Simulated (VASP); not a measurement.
Set up this calculation in VASP 6.6.1, as the native input.

- Task: relaxation of the atoms
- Functional: PBEsol
- Potentials or basis: VASP PAW PBE potentials, release 64 (Ga_d, As)
- Cutoff: 520 eV
- k mesh: 8 × 6 × 1
- Occupations: gaussian, width 0.05 eV
- Spin: no spin polarisation
- Dipole correction: yes
- Further INCAR settings: ALGO = Normal; EDIFF = 1e-07; IBRION = 2; EDIFFG = -0.02; NSW = 90

The structure of GaAs lies in POSCAR:

```
GaAs
1.0
    4.0044022200      0.0000000000      0.0000000000
    0.0000000000      5.6630800000      0.0000000000
    0.0000000000      0.0000000000     30.5484412800
Ga As
6 6
Direct
    0.0000000000      0.0000000000      0.3361460200
    0.5000000000      0.5000000000      0.4016863100
    0.0000000000      1.0000000000      0.4672298600
    0.5000000000      0.5000000000      0.5327701400
    0.0000000000      1.0000000000      0.5983136900
    0.5000000000      0.5000000000      0.6638539800
    0.5000000000      0.2500000000      0.3361460200
    0.0000000000      0.7500000000      0.4016863100
    0.5000000000      0.2500000000      0.4672298600
    0.0000000000      0.7500000000      0.5327701400
    0.5000000000      0.2500000000      0.5983136900
    0.0000000000      0.7500000000      0.6638539800
```

The cell was built by a generator and needn't be a form met in nature.

These files were run (other wordings do the same):

INCAR

```
ALGO = Normal
DIPOL = 0.5 0.5 0.500
EDIFF = 1E-7
EDIFFG = -0.02
ENCUT = 520
GGA = PS
IBRION = 2
IDIPOL = 3
ISIF = 2
ISMEAR = 0
KPAR = 4
LASPH = True
LCHARG = False
LDIPOL = True
LREAL = False
LWAVE = False
NELM = 120
NSW = 90
PREC = Accurate
SIGMA = 0.05
```

KPOINTS

```
k-points
0
Gamma
  8 6 1
```

Potentials or basis: VASP PAW PBE potentials, release 64 (Ga_d, As).

Launch:

```bash
$ cat potpaw_PBE.64/Ga_d/POTCAR potpaw_PBE.64/As/POTCAR > POTCAR
$ mpirun -np 4 vasp_std > vasp.out
```

It gave:

* Energy gained by relaxing: 116.1 meV/atom
* Ionic steps: 18
* Largest force after relaxing: 0.016 eV/Å
* Band gap on the k mesh: 0.84 eV, indirect (least direct gap 1.00 eV)

Caveat: the PAW data sets were made with another functional, which shifts forces and pressure a little.

Run time: 100 min on 4 MPI ranks on Intel(R) Xeon(R) Platinum 8259CL CPU @ 2.50GHz (Skylake/Cascade Lake), with other jobs on the host, peak memory 1.2 GiB a rank.
